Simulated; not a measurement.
# Relaxing gold (bcc)

Theory: DFT, r2SCAN, plane waves (500 eV) with PAW, scalar-relativistic. The PAW files were generated under PBE, with cores re-solved for the functional.

k-point mesh 14×14×14, Fermi-Dirac smearing 0.1 eV, no spin polarisation. Cell and atoms relax.

Starting structure:

```
Au
1.0
    -1.61845    1.61845    1.61845
     1.61845   -1.61845    1.61845
     1.61845    1.61845   -1.61845
Au
1
Direct
  0.00000 0.00000 0.00000
```

Question: What cell does the relaxation end in?

Answer: Im-3m with a = 3.276 Å; 17.58 Å³ per atom against 16.96 at the start (3.7 %).

Question: How much energy does the relaxation gain?

Answer: 11.3 meV per atom.

Run time: the r2SCAN relaxation behind this needed 24 s (wall time) on one thread of Intel Xeon Platinum 8259CL (Skylake/Cascade Lake). The host was shared with other jobs. The program was a development build.
